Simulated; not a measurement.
Theory: DFT PBE, scalar-relativistic, plane waves, PAW. All cells share a 420 eV cutoff and Γ-centred k meshes spaced at most about 0.3 Å⁻¹ (about 0.25 or finer for metals, 2π included). No spin polarisation.

Each guess is relaxed in cell and atoms at zero pressure, on a coarse mesh first where it starts far from rest and then on a converged one. The steps can't lower the symmetry of the start, but it can rise. Energies are static (0 K, no zero-point motion).

Two unrelaxed guesses for WAuO4:

A.

```
CELL_PARAMETERS angstrom
3.23864 0.00000 0.00000
-1.61932 2.80475 0.00000
0.00000 0.00000 6.71120
ATOMIC_POSITIONS crystal
W 0.00000 0.00000 0.50000
Au 0.00000 0.00000 0.00000
O 0.33333 0.66667 0.73669
O 0.33333 0.66667 0.26331
O 0.66667 0.33333 0.73669
O 0.66667 0.33333 0.26331
```

B.

```
CELL_PARAMETERS angstrom
0.00000 3.26421 3.26421
3.26421 0.00000 3.26421
3.26421 3.26421 0.00000
ATOMIC_POSITIONS crystal
W 0.25000 0.25000 0.25000
Au 0.00000 0.00000 0.00000
O 0.12392 0.62536 0.62536
O 0.62536 0.12392 0.62536
O 0.62536 0.62536 0.12392
O 0.62536 0.62536 0.62536
```

Task: Do they relax into the same structure? If not, which is lower?

Result: No. A ends lower, by 0.86 eV/atom. A: P6/mmm at 10.2 Å³/atom → P6/mmm at 10.7 Å³/atom; B: F-43m at 11.6 Å³/atom → F-43m at 10.3 Å³/atom. Counting O atoms around Au and W (those within 1.25 times the shortest such distance or 1.15 times the sum of covalent radii; the shortest distance is added where it is long for a bond), the end of A has W 12, Au 12 from 2.8 Å and the end of B has W 12, Au 12 from 2.6 Å. End of A. Conventional cell: a = 3.553 Å, c = 5.892 Å. W has 12 O at 2.32 Å and 2 Au at 2.95 Å; Au has 12 O at 2.78 Å and 2 W at 2.95 Å; around O lie 4 O at 2.05–2.15 Å, 3 W at 2.32 Å and 3 Au at 2.78 Å. End of B. Conventional cell: a = 6.283 Å. W is surrounded by 12 O at 2.60 Å and 4 Au at 2.72 Å; around Au lie 12 O at 2.61 Å and 4 W at 2.72 Å; O has 6 O at 2.19–2.25 Å, 3 W at 2.60 Å and 3 Au at 2.61 Å.

Ends held by symmetry can be saddle points. Even the lowest of the cells shown lies +0.44 eV/atom against the elements. Spin–orbit coupling, which can matter for Au and W, is left out. In P6/mmm, F-43m an odd number of electrons in the primitive cell allows no gap without spin; a larger cell or a magnetic state could open one. A magnetic state wasn't ruled out in cells without spin, among them P6/mmm, F-43m. Some candidate types were left out of the draw beforehand, so a known form may be missing.
